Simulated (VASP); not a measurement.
# C₃H₂O: convergence, molecular dynamics at constant energy

C₃H₂O, molecule in box, 6 atoms in the cell. PBE, molecular dynamics; PAW potentials C, O, H (PBE set). VASP 6.6.1.

Wanted: spread of the conserved energy within 0.5 meV/atom.

Ensemble: NVE; Starting temperature (K): 300; Hydrogen mass (amu): natural.

POSCAR:
```
H2C3O
1.0
   11.0000000000      0.0000000000      0.0000000000
    0.0000000000     13.0000000000      0.0000000000
    0.0000000000      0.0000000000     13.0000000000
C O H
3 1 2
Direct
    0.4434136400      0.5840807700      0.4386115400
    0.4675863600      0.5177192300      0.4996269200
    0.5011318200      0.4407576900      0.5744730800
    0.4473227300      0.3611423100      0.5863961500
    0.4205772700      0.6420884600      0.3840192300
    0.5817863600      0.4606961500      0.6212115400
```

## Time step (fs)

| Time step (fs) | Spread of the conserved energy (meV/atom) | Time (s) |
|---|---|---|
| 3 | 2460.40 | 55 |
| 2 | 10.57 | 59 |
| 1.5 | 4.09 | 67 |
| 1 | 1.59 | 75 |
| 0.75 | 0.85 | 79 |
| 0.5 | 0.38 | 125 |
| 0.25 (reference) | 0.09 | 173 |

## Question

The rows run from the loosest to the tightest. For each series: choose the loosest value from which every tighter one stays within the tolerance.

## Answer

- Time step (fs): 0.5

## All choices together

| Input | Spread of the conserved energy (meV/atom) | Time (s) |
|---|---|---|
| chosen settings | 0.38 | 125 |
| reference settings throughout | 0.09 | 173 |

The tolerance is met.

## The input

INCAR:
```
SYSTEM = H2C3O
GGA = PE
PREC = Normal
ENCUT = 400
EDIFF = 1E-6
NELMIN = 4
NELM = 60
ALGO = Normal
LREAL = Auto
LASPH = .True.
ISMEAR = 0
SIGMA = 0.05
ISYM = 0
LWAVE = .False.
LCHARG = .False.
IBRION = 0
NSW = 80
POTIM = 0.5
TEBEG = 300
MDALGO = 1
ANDERSEN_PROB = 0.0
ISIF = 0
RANDOM_SEED = 270389 0 0
NCORE = 4
```

KPOINTS:
```
k-points
0
Gamma
  1 1 1
```

Commands:
```
cat potpaw_PBE.64/C/POTCAR potpaw_PBE.64/O/POTCAR potpaw_PBE.64/H/POTCAR > POTCAR
mpirun -np 4 vasp_gam > vasp.out
```

Limits: 40 fs of 6 atoms are too short for converged averages; so short a run can't show a slow drift of the energy.

The chosen input took VASP 6.6.1 125 s on 4 cores (AMD EPYC 9R45 (Zen 5)), a shared host.

## An input that fails: time step far too long

It runs to its end, but against the unchanged starting input it is off by 2.28e6 meV/atom in the spread of the conserved energy.

Changes against the starting input:
```
- NSW = 80
- POTIM = 0.5
+ NSW = 20
+ POTIM = 5
```
